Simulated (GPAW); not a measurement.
**CuO in GPAW: convergence with convergence criteria**

The system is CuO.

```xyz
2
Lattice="2.8363 0.0000 0.0000 -1.4182 2.4563 0.0000 0.0000 0.0000 2.7681" Properties=species:S:1:pos:R:3 pbc="T T T"
Cu    0.0000    0.0000    0.0000
O     1.4182    0.8188    1.3841
```

Measurements of this composition are mostly on another form, of space group No. 15.

- Program: GPAW 26.7.0
- Task: convergence study
- Functional: PBE
- Potentials or basis: GPAW PAW data sets (gpaw-data 1.2.1)
- Cutoff: 800 eV
- Basis: pw
- k mesh: 8 × 8 × 7
- Occupations: fermi-dirac, width 0.05 eV
- Spin: no spin polarisation

These are the settings of the first run; the series varies convergence criteria, with any setting tied to it.

Hardware: 1 thread of Arm Neoverse V1, with other jobs on the host.

| convergence criteria | energy less the tightest run, at zero smearing (meV/atom) | pressure (GPa) | SCF cycles | CPU time (s) | peak memory (GiB) |
| --- | --- | --- | --- | --- | --- |
| density=0.001 energy=0.01 eigenstates=0.0001 | 0.00 | 0.76 | 8 | 12 | 0.15 |
| default | 0.00 | 0.72 | 10 | 14 | 0.15 |
| density=1e-05 energy=1e-05 | 0.00 | 0.71 | 11 | 15 | 0.15 |
| density=1e-05 forces=0.0001 | 0.00 | 0.71 | 12 | 15 | 0.15 |
| density=1e-06 energy=1e-06 eigenstates=1e-10 | 0.00 | 0.71 | 13 | 17 | 0.15 |

Against the tightest run, the energy stays within 1 meV/atom from density=0.001 energy=0.01 eigenstates=0.0001 on; the pressure stays within 0.1 GPa from density=0.001 energy=0.01 eigenstates=0.0001 on. The tightest run that finished is the yardstick and may itself not be fully converged.

Caveat, for the tightest run too: with this Cu data set, volumes or pressures lay over 1.5 % or 2 GPa off other programs in two to four cells of ten; an odd number of electrons without spin polarisation forces a metal; a magnetic or distorted state may lie lower; the run has no spin polarisation.
